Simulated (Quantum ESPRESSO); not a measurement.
Something may be wrong with this Quantum ESPRESSO 7.5 calculation of TbN.

The input pw.in:

```
&CONTROL
  calculation = 'scf'
  prefix = 'pwscf'
  outdir = './tmp'
  pseudo_dir = './pseudo'
  tprnfor = .true.
  disk_io = 'nowf'
/
&SYSTEM
  ibrav = 0
  nat = 4
  ntyp = 3
  ecutwfc = 50
  ecutrho = 300
  nbnd = 36
  occupations = 'smearing'
  smearing = 'gaussian'
  degauss = 0.00367493
  nspin = 2
  starting_magnetization(1) = 0.3158
  starting_magnetization(2) = -0.1579
  starting_magnetization(3) = 0
  nosym = .true.
  noncolin = .true.
/
&ELECTRONS
  conv_thr = 1d-06
  electron_maxstep = 75
  mixing_beta = 0.3
  mixing_ndim = 12
/
ATOMIC_SPECIES
Tb1  158.9254 Tb.GGA_PBE-JTH.UPF
Tb2  158.9254 Tb.GGA_PBE-JTH.UPF
N     14.0070 N.GGA_PBE-JTH.UPF
CELL_PARAMETERS angstrom
   4.0350496700    0.0000000000    0.0000000000
   0.0000000000    4.0350496700    0.0000000000
   0.0000000000    0.0000000000    5.0844984600
ATOMIC_POSITIONS crystal
Tb1    0.5000000000    0.0000000000    0.2368000000
Tb2    0.0000000000    0.5000000000    0.7632000000
N      0.0000000000    0.0000000000    0.0000000000
N      0.5000000000    0.5000000000    0.0000000000
K_POINTS automatic
2 2 2 0 0 0
HUBBARD {ortho-atomic}
U Tb1-4f 1.0
U Tb2-4f 1.0
```

Potentials or basis: JTH 2.0 PBE.

Run with:

```bash
$ OMP_NUM_THREADS=1 pw.x -in pw.in > pw.out
```

pw.out:

```text
This program is part of the open-source Quantum ESPRESSO suite
     for quantum simulation of materials; please cite
         "P. Giannozzi et al., J. Phys.:Condens. Matter 21 395502 (2009);
         "P. Giannozzi et al., J. Phys.:Condens. Matter 29 465901 (2017);
         "P. Giannozzi et al., J. Chem. Phys. 152 154105 (2020);
     in publications or presentations arising from this work. More details at

 %%%%%%%%%%%%%%%%%%%%%%%%%%%%%%%%%%%%%%%%%%%%%%%%%%%%%%%%%%%%%%%%%%%%%%%%%%%%%%
     Error in routine iosys (1):
     noncolin .and. nspin==2 are conflicting flags
 %%%%%%%%%%%%%%%%%%%%%%%%%%%%%%%%%%%%%%%%%%%%%%%%%%%%%%%%%%%%%%%%%%%%%%%%%%%%%%

     stopping ...
```

Diagnose the run.

The program refused the input. The input holds a flaw that was put in on purpose: collinear and non-collinear spin both asked (nspin = 2; noncolin = yes).

Time and hardware: the PBE+U single point behind this (4 atoms in its input) lasted 0.02 s of wall time on one thread of Intel Xeon Platinum 8488C (Sapphire Rapids). The host was shared with other jobs.
